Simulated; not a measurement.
Energy ranking of LaBe structures

These are results of DFT PBE, scalar-relativistic, plane waves, PAW, not measurements. Settings: cutoff 420 eV, Γ-centred meshes spaced at most about 0.3 Å⁻¹, and about 0.25 Å⁻¹ or finer for metals (2π included), Gaussian smearing. No spin polarisation.

Formation energies are uncorrected and refer to the elements' standard structures at the same level.

All energies are static (0 K, no zero-point motion). The comparison covers the computed candidates alone.

Invented guesses were relaxed alike, and ends that match in structure were merged. ΔE counts from the first row. Coordination counts all near atoms (those within 1.25 times the shortest distance at each site; a plus sign parts nearer from farther groups). The ends were matched against large subsets of the Crystallography Open Database and the Materials Project, so a missing match doesn't prove that a structure is unreported.

```
#          reached from               type and space group  atoms  Å³/atom    coordination  ΔE (meV/atom)  gap on mesh (eV)  in databases
1  CoSb type (P6_3/mmc)                 P6_3/mmc (No. 194)      4     22.9    La 6+6, Be 2              0              0.00      no match
2     DyRh type (Pm-3m)  caesium chloride, Pm-3m (No. 221)      2     23.3  La 8+6, Be 8+6            130              0.00      no match
3      NiTe type (R-3m)                     R-3m (No. 166)      4     24.1    La 4+9, Be 3            387              0.00      no match
4           random cell         rock salt, Fm-3m (No. 225)      2     27.9      La 6, Be 6            570              0.00      no match
```

The lowest: Space group P6_3/mmc (No. 194), hexagonal, a = 5.060 Å, c = 4.136 Å. La has 6 Be at 3.10 Å, 6 La at 3.58 Å and 2 La at 4.14 Å; Be is surrounded by 2 Be at 2.07 Å and 6 La at 3.10 Å. Its energy over the elements is +0.11 eV/atom. The separate elements lie lower, so it is unstable against them. An observed structure of this formula, if there is one, may be missing.

```
La Be
1.0
     5.05988    0.00000    0.00000
    -2.52994    4.38199    0.00000
     0.00000    0.00000    4.13560
La Be
2 2
Direct
  0.33333 0.66667 0.25000
  0.66667 0.33333 0.75000
  0.00000 0.00000 0.00000
  0.00000 0.00000 0.50000
```

The second: Space group Pm-3m (No. 221), cubic, a = 3.599 Å. La is surrounded by 8 Be at 3.12 Å and 6 La at 3.60 Å; Be has 8 La at 3.12 Å and 6 Be at 3.60 Å. Counting all near atoms, the first has La 6+6, Be 2 and the second has La 8+6, Be 8+6. Shaken at random and relaxed again, row 2 came back. Cells without such a test can be saddle points.

```xyz
2
Lattice="3.5986 0.0000 0.0000 0.0000 3.5986 0.0000 0.0000 0.0000 3.5986" Properties=species:S:1:pos:R:3 pbc="T T T"
La    0.0000    0.0000    0.0000
Be    1.7993    1.7993    1.7993
```

Some types were kept out of the candidates beforehand, so the set may lack a known form.
